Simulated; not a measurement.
The elements of this relaxed trial crystal are hidden behind letters.

```
lattice vectors (Å)
   4.5967    0.0000    0.0000
   0.0000    4.6923    0.0000
   0.0000    0.0000   17.2747
fractional positions
X 0.0000 0.5000 0.5755
X 0.5000 0.0000 0.5833
X 0.0000 0.5000 0.1056
X 0.5000 0.0000 0.3065
X 0.0000 0.5000 0.8653
X 0.5000 0.0000 0.8876
X 0.0000 0.0000 0.4301
X 0.5000 0.5000 0.4414
X 0.0000 0.0000 0.7252
X 0.5000 0.5000 0.7295
Z 0.5000 0.5000 0.2061
Z 0.0000 0.0000 0.0039
```

The calculation used DFT PBE, scalar-relativistic, plane waves, PAW. Cutoff 420 eV, Γ-centred 8×8×2 mesh (12-atom cell), Gaussian smearing of 0.10 eV, no spin polarisation.

| Item | Value |
| --- | --- |
| Space group | Pmm2 (No. 25) |
| Conventional cell | a = 4.597 Å, b = 4.692 Å, c = 17.275 Å |
| Volume per atom | 31.05 Å³ |
| Density | 6.20 g/cm³ |
| Energy over the elements | +0.04 eV/atom |
| Gap on the 8×8×2 mesh of the 12-atom cell | 0 eV (a metal) |

Energies are uncorrected and count from the elements' standard states at the same level.

**Question.** X is a p-block element of period 5 and Z is a p-block element of period 5. Which elements are they?

**Answer.** X = In, Z = Sb, so the formula is In5Sb. Density times volume gives a mean mass of 6.20 × 31.05/1.6605 = 115.9 u per atom, and this set has 116.0 u. Among the elements that the hints allow, noble gases aside, only these give it. In on its first site has 12 In at 3.26–3.52 Å; around In on its second site lie 12 In at 3.29–3.51 Å; Sb on its first site is surrounded by 4 In at 2.88–2.92 Å; 9 more sites not described.

These runs have no spin–orbit coupling, which can matter for Sb. Symmetry constrained the relaxation, so the result can be a saddle point. Another cell of the same search, in P4/mmm, lies 23 meV/atom lower, so this cell isn't the stable form at this level.

Run times: 3 of the runs behind this (PBE cell relaxation; inputs of 6 to 12 atoms) took 46 s to 7.2 min of wall time each, on one thread of Intel Xeon 6975P-C (Granite Rapids). Launch command: `dft run input.yaml --threads 1 --pin off --max-ram 2560MiB --backend cpu --events-out ev --progress --plain --runs-dir out`. The hosts were shared, and the program was a development build.
